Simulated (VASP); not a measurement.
Crystal: CsBr.

```xyz
2
Lattice="0.0000 3.5408 3.5408 3.5408 0.0000 3.5408 3.5408 3.5408 0.0000" Properties=species:S:1:pos:R:3 pbc="T T T"
Cs    0.0000    0.0000    0.0000
Br    3.5408    3.5408    3.5408
```

The cell was built by a generator and needn't be a form met in nature.

```yaml
Program: VASP 6.6.1
Task: relaxation of cell and atoms
Functional: PBE
Potentials_or_basis: VASP PAW PBE potentials, release 64 (Cs_sv, Br)
Cutoff: 600 eV
k_mesh: 5 × 5 × 5
Occupations: fermi-dirac, width 0.1 eV
Spin: no spin polarisation
```

At the start: pressure 1.9 GPa; volume 44.39 Å³/atom.

How do energy, volume and symmetry change on relaxing?

Over 4 steps the energy falls by 31.9 meV/atom and the volume is 50.66 Å³/atom (+14.1 %); space group Fm-3m (No. 225, to 0.05 Å).

The path:
| step | energy change (eV) | largest force (eV/Å) | pressure (GPa) | volume (Å³) |
| --- | --- | --- | --- | --- |
| 1 | 0.0000 | 0.0000 | 1.89 | 88.78 |
| 2 | -0.0530 | 0.0000 | 0.66 | 95.68 |
| 3 | -0.0628 | 0.0000 | -0.17 | 102.88 |
| 4 | -0.0637 | 0.0000 | -0.02 | 101.31 |

Final structure:
```
CELL_PARAMETERS angstrom
0.00000 3.70009 3.70009
3.70009 0.00000 3.70009
3.70009 3.70009 0.00000
ATOMIC_POSITIONS crystal
Cs 0.00000 0.00000 0.00000
Br 0.50000 0.50000 0.50000
```

The PBE cell relaxation behind this (2 atoms in its input) took 33 s (wall time) on one MPI rank of AMD EPYC 9R45 (Zen 5). Command: `mpirun -np 1 vasp_std > vasp.out`. The host was shared with other jobs, which can slow a run.
